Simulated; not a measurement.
This run works on a proposed trial structure, not on a known crystal.

Input and command of a plane-wave DFT calculation:

```yaml
crystal:
  lattice:
    - [3.9301446188, 0.0, 0.0022767427]
    - [0.0, 5.451711811, 0.0]
    - [-0.4381452358, 0.0, 7.50530399]
  atoms:
    - { symbol: Cd, position: [0.8625714762, 0.1397636963, 0.8899660496] }
    - { symbol: Cd, position: [0.1374285238, 0.6397636963, 0.1100339504] }
    - { symbol: Te, position: [0.7405884053, 0.2230855934, 0.3268804942] }
    - { symbol: Te, position: [0.2594115947, 0.7230855934, 0.6731195058] }
    - { symbol: O, position: [0.6186202278, 0.4130284754, 0.116196848] }
    - { symbol: O, position: [0.9932759222, 0.5196572035, 0.8151013203] }
    - { symbol: O, position: [0.3813797722, 0.9130284754, 0.883803152] }
    - { symbol: O, position: [0.0067240778, 0.0196572035, 0.1848986797] }
    - { symbol: O, position: [0.9200269164, 0.954701559, 0.6068122972] }
    - { symbol: O, position: [0.0799730836, 0.454701559, 0.3931877028] }
basis:
  ecutwfc: 420
kpoints:
  mp_grid: { grid: [6, 4, 4] }
hamiltonian:
  xc: pbe
scf:
  occupations: { method: gaussian, width: 0.02 }
output:
  forces: true
  stress: true
  eigenvalues: true
relax:
  adjacent_minimum: "off"
  f_tol: 0.01
  max_steps: 30
  cell: { stress_tol: 0.1, fix: [volume] }
```

```bash
dft run input.yaml --threads 1 --pin off --max-ram 2560MiB --backend cpu --events-out ev --progress --plain --runs-dir out
```

Processor: Intel(R) Xeon(R) Platinum 8488C (Sapphire Rapids), 1 thread, on a host shared with other jobs.

Task: How long does it run, and how much memory does it take?

Result: About 3.5 min, peak memory 0.67 GiB. It solves 65 bands at 42 k points (after reduction by symmetry) with about 3177 plane waves, in 57 SCF iterations over 8 ionic steps.
